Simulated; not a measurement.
# CrF2: single run

The command:

```bash
dft run input.yaml --threads 1 --pin off --max-ram 2560MiB --backend cpu --events-out ev --progress --plain --runs-dir out
```

The input file (plane waves):

```yaml
crystal:
  lattice:
    - [0.0, 2.73809, 0.0]
    - [3.705987, -1.369045, 0.0]
    - [-0.554576, 1.369045, -5.576904]
  atoms:
    - { symbol: F, position: [0.6017, 0.8029, 0.5995] }
    - { symbol: F, position: [0.3983, 0.1971, 0.4005] }
    - { symbol: F, position: [0.1437, 0.2586, 0.9712] }
    - { symbol: F, position: [0.8563, 0.7414, 0.0288] }
    - { symbol: Cr, position: [0.8426, 0.3894, 0.7042] }
    - { symbol: Cr, position: [0.1574, 0.6106, 0.2958] }
  symmetry: { tolerance: 0.0003 }
kpoints:
  mp_grid: { grid: [7, 7, 7], shift: [0, 0, 0] }
magnetization:
  spin_polarized: false
scf:
  occupations: { method: cold, width: 0.0157 }
  max_iter: 60
hamiltonian:
  pseudopotentials: { kind: paw }
  xc: pbesol
basis:
  ecutwfc: 30
output:
  forces: true
  stress: true
  eigenvalues: true
```

Origin of the cell: a known structure type with other elements, at an estimated volume, so it need not be a known compound.

Output:

```
Error: inconsistent input (basis.ecutwfc, kpoints): the smallest per-k basis holds n_pw = 18 plane waves (k-point 36, counted from 0 among those solved) but the deck needs at least 29 band(s) per channel, and no run solves more bands than the smallest per-k basis has plane waves; raise basis.ecutwfc until the smallest per-k basis, which caps the automatic band count, holds at least 29 plane waves
```

Task: What went wrong?

Result: It holds a cutoff far too low: `basis.ecutwfc` typed as 30. The input was rejected before any iteration.

Timing: the run behind this (6 atoms in its input) lasted 0.09 s of wall time on one thread (processor not recorded). The program was a development build.
